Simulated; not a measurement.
All numbers below come from DFT PBE, scalar-relativistic, plane waves, PAW. Settings: cutoff 420 eV, Γ-centred meshes spaced at most about 0.3 Å⁻¹, and about 0.25 Å⁻¹ or finer for metals (2π included), Gaussian smearing. Collinear spin in cells that started with moments and kept them past the coarse steps, no spin elsewhere.

All energies are static (0 K, no zero-point motion). All come from trial cells, and lower structures may exist.

Question: These unrelaxed guesses for Mg3NiSe4 are each relaxed within their symmetry. Order them by the energy at which they end, lowest first.
A.

```cif
data_structure
_symmetry_space_group_name_H-M 'P4/mmm'
_symmetry_Int_Tables_number 123
_cell_length_a 3.9481
_cell_length_b 3.9481
_cell_length_c 11.1670
_cell_angle_alpha 90.000
_cell_angle_beta 90.000
_cell_angle_gamma 90.000
_cell_volume 174.07
loop_
_atom_site_label
_atom_site_type_symbol
_atom_site_symmetry_multiplicity
_atom_site_Wyckoff_symbol
_atom_site_fract_x
_atom_site_fract_y
_atom_site_fract_z
_atom_site_occupancy
Mg1 Mg 1 a 0.00000 0.00000 0.00000 1
Mg2 Mg 2 h 0.50000 0.50000 0.25000 1
Ni1 Ni 1 b 0.00000 0.00000 0.50000 1
Se1 Se 2 g 0.00000 0.00000 0.25000 1
Se2 Se 1 d 0.50000 0.50000 0.50000 1
Se3 Se 1 c 0.50000 0.50000 0.00000 1
```

B.

```cif
data_structure
_symmetry_space_group_name_H-M 'Cmmm'
_symmetry_Int_Tables_number 65
_cell_length_a 7.8962
_cell_length_b 11.1670
_cell_length_c 3.9481
_cell_angle_alpha 90.000
_cell_angle_beta 90.000
_cell_angle_gamma 90.000
_cell_volume 348.13
loop_
_atom_site_label
_atom_site_type_symbol
_atom_site_symmetry_multiplicity
_atom_site_Wyckoff_symbol
_atom_site_fract_x
_atom_site_fract_y
_atom_site_fract_z
_atom_site_occupancy
Mg1 Mg 4 e 0.25000 0.25000 0.00000 1
Mg2 Mg 2 c 0.50000 0.00000 0.50000 1
Ni1 Ni 2 d 0.00000 0.00000 0.50000 1
Se1 Se 4 g 0.75000 0.00000 0.00000 1
Se2 Se 4 j 0.50000 0.75000 0.50000 1
```

C.

```cif
data_structure
_symmetry_space_group_name_H-M 'P-3m1'
_symmetry_Int_Tables_number 164
_cell_length_a 4.0955
_cell_length_b 4.0955
_cell_length_c 11.9829
_cell_angle_alpha 90.000
_cell_angle_beta 90.000
_cell_angle_gamma 120.000
_cell_volume 174.07
loop_
_atom_site_label
_atom_site_type_symbol
_atom_site_symmetry_multiplicity
_atom_site_Wyckoff_symbol
_atom_site_fract_x
_atom_site_fract_y
_atom_site_fract_z
_atom_site_occupancy
Mg1 Mg 2 c 0.00000 0.00000 0.75000 1
Mg2 Mg 1 a 0.00000 0.00000 0.00000 1
Ni1 Ni 1 b 0.00000 0.00000 0.50000 1
Se1 Se 2 d 0.33333 0.66667 0.87500 1
Se2 Se 2 d 0.33333 0.66667 0.37500 1
```

Answer: C (ends in P-3m1, 0 meV/atom), A (ends in P4/mmm, 17 meV/atom), B (ends in Cmmm, 30 meV/atom).

The k mesh leaves some 4 meV/atom of noise in the energy of each metallic cell. No Hubbard U is applied to the 3d shell of Ni. The magnetic state reached may not be the lowest. Cells relaxed within their symmetry can be saddle points. Some candidate types were left out of the draw beforehand, so a known form may be missing.

Timing: 3 of the runs behind this (PBE cell relaxation; inputs of 8 atoms) took 6 to 13 min of wall time each, on one thread of Intel Xeon at 2.7 GHz. Launch command: `dft run input.yaml --threads 1 --pin off --max-ram 2560MiB --backend cpu --events-out ev --progress --plain --runs-dir out`. The hosts were shared, and the program was a development build.
